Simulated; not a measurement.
**How far is PAW off for MoAs2?**

```
CELL_PARAMETERS angstrom
3.25455 0.00000 0.00000
-1.62727 2.81852 0.00000
0.00000 0.00000 5.78687
ATOMIC_POSITIONS crystal
Mo 0.00000 0.00000 0.00000
As 0.33333 0.66667 0.30136
As 0.66667 0.33333 0.69864
```

Atoms are numbered in the order listed.

The structure comes from a relaxation in the same program, started in the CdI2 type, and has space group P-3m1. Whether it is a known phase or the ground state wasn't checked.

All numbers are computed: DFT, PBE, PAW with the program's default frozen-core files, scalar-relativistic; DFT, PBE, all-electron PAW with datasets made for the crystal, scalar-relativistic; DFT, PBE, all-electron LAPW, scalar-relativistic.

For PAW: a Γ-centred 11×11×6 k mesh, Fermi–Dirac smearing of 0.03 eV, cutoff 420 eV, no spin polarisation. The crystal-made all-electron datasets (AE datasets) take a cutoff of 320 eV at this cell. LAPW targets a basis error of 1 meV/atom. The runs share mesh, smearing and spin set-up. Plane-wave (PAW) pressures include the program's estimate of the Pulay term.

Stress and pressure are positive in compression.

No spin–orbit coupling: at heavy atoms the gradients can be off by tens of per cent for that reason.

In a metal, gradients converge slowly with the k mesh: the values move by tens of per cent from one mesh to another, at times in sign, so only the comparison on one mesh counts.

Levels count from the Fermi level.

```
                             quantity     PAW  AE datasets    LAPW
                       pressure (GPa)   -0.01        -0.01   -0.01
       highest filled level at Γ (eV)  -0.060       -0.059  -0.059
         lowest empty level at Γ (eV)   2.557        2.555   2.555
       highest filled level at L (eV)  -1.945       -1.945  -1.945
         lowest empty level at L (eV)   0.727        0.726   0.726
       highest filled level at A (eV)  -0.095       -0.095  -0.095
         lowest empty level at A (eV)   1.900        1.900   1.900
field gradient Vzz at Mo1 (10²¹ V/m²)   -9.43        -9.50       –
field gradient Vzz at As2 (10²¹ V/m²)   -6.12        -6.17       –
```

Run times: 3 timed runs behind this (inputs of 3 atoms) needed 26 to 71 s of wall time each, on one thread of Arm Neoverse V2. Launch command: `dft run input.yaml --threads 1 --pin off --max-ram 3072MiB --backend cpu --events-out ev --progress --plain --runs-dir out`. The hosts were shared, and the program was a development build.
